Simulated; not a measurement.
# Si4C: from a guess to a relaxed structure

Level of theory: DFT PBE, scalar-relativistic, plane waves, PAW. Cutoff 420 eV, Gaussian smearing, Γ-centred meshes. Cell and atoms relax first on a coarse mesh, the cell is then made exact in the group found at 0.06 to 0.08 Å, and last on a converged mesh; the steps can't lower the symmetry of their start. No spin polarisation.

This trial cell of Si4C was written down by chemical analogy (I4_1/amd, No. 141). Its size is a guess.

```cif
data_structure
_symmetry_space_group_name_H-M 'P 1'
_symmetry_Int_Tables_number 1
_cell_length_a 12.2889
_cell_length_b 12.2889
_cell_length_c 12.2889
_cell_angle_alpha 164.050
_cell_angle_beta 164.050
_cell_angle_gamma 22.631
_cell_volume 140.12
loop_
_atom_site_label
_atom_site_type_symbol
_atom_site_fract_x
_atom_site_fract_y
_atom_site_fract_z
_atom_site_occupancy
Si1 Si 0.55000 0.05000 0.50000 1
Si2 Si 0.60000 0.60000 0.00000 1
Si3 Si 0.15000 0.65000 0.50000 1
Si4 Si 0.20000 0.20000 0.00000 1
Si5 Si 0.80000 0.80000 0.00000 1
Si6 Si 0.35000 0.85000 0.50000 1
Si7 Si 0.40000 0.40000 0.00000 1
Si8 Si 0.95000 0.45000 0.50000 1
C1 C 0.75000 0.25000 0.50000 1
C2 C 0.00000 0.00000 0.00000 1
```

The zero of energy is the elements' standard structures at the same level; no fitted shifts are applied.

Question: Which structure results?

Answer: The symmetry stays I4_1/amd (No. 141). The volume per atom grows by 13.9 %, from 14.0 to 16.0 Å³. The shortest distance goes from 2.09 Å (Si–C and Si–Si) to 2.03 Å (Si–C). Conventional cell: a = 3.535 Å, c = 25.538 Å. Si on its first site is surrounded by 2 C at 2.03 Å and 2 Si at 2.30 Å; around Si on its second site lie 4 Si at 2.28–2.30 Å; C has 4 Si at 2.03 Å.

```
CELL_PARAMETERS angstrom
-1.76738 1.76738 12.76915
1.76738 -1.76738 12.76915
1.76738 1.76738 -12.76915
ATOMIC_POSITIONS crystal
Si 0.53917 0.03917 0.50000
Si 0.59683 0.59683 0.00000
Si 0.15317 0.65317 0.50000
Si 0.21083 0.21083 0.00000
Si 0.78917 0.78917 0.00000
Si 0.34683 0.84683 0.50000
Si 0.40317 0.40317 0.00000
Si 0.96083 0.46083 0.50000
C 0.75000 0.25000 0.50000
C 0.00000 0.00000 0.00000
```

Question: Give its energy and gap.

Answer: The formation energy is +0.27 eV/atom and the gap on the 12×12×12 mesh of the 10-atom cell is 0 eV (the bands overlap slightly).

The separate elements lie lower, so it is unstable against them.

The last run used Gaussian smearing of 0.10 eV. The zero gap may come from the functional, which often closes small gaps, or the cell may be a true semimetal. The reference form of C is held partly by dispersion forces, which this level lacks. A structure relaxed within its symmetry needn't be a true minimum. Another cell of the same search, in I4_1/a, lies 172 meV/atom lower, so this cell isn't the stable form at this level.

Wall times with 10 atoms in the input, where recorded: PBE single point (2 runs), 34 to 35 s each; PBE cell relaxation (3 runs), 42 s to 4.4 min each. They ran on one thread of Intel Xeon at 2.7 GHz. Launch command: `dft run input.yaml --threads 1 --pin off --max-ram 2560MiB --backend cpu --events-out ev --progress --plain --runs-dir out`. Each time covers all that its run computed. The hosts were shared with other jobs. The program was a development build.
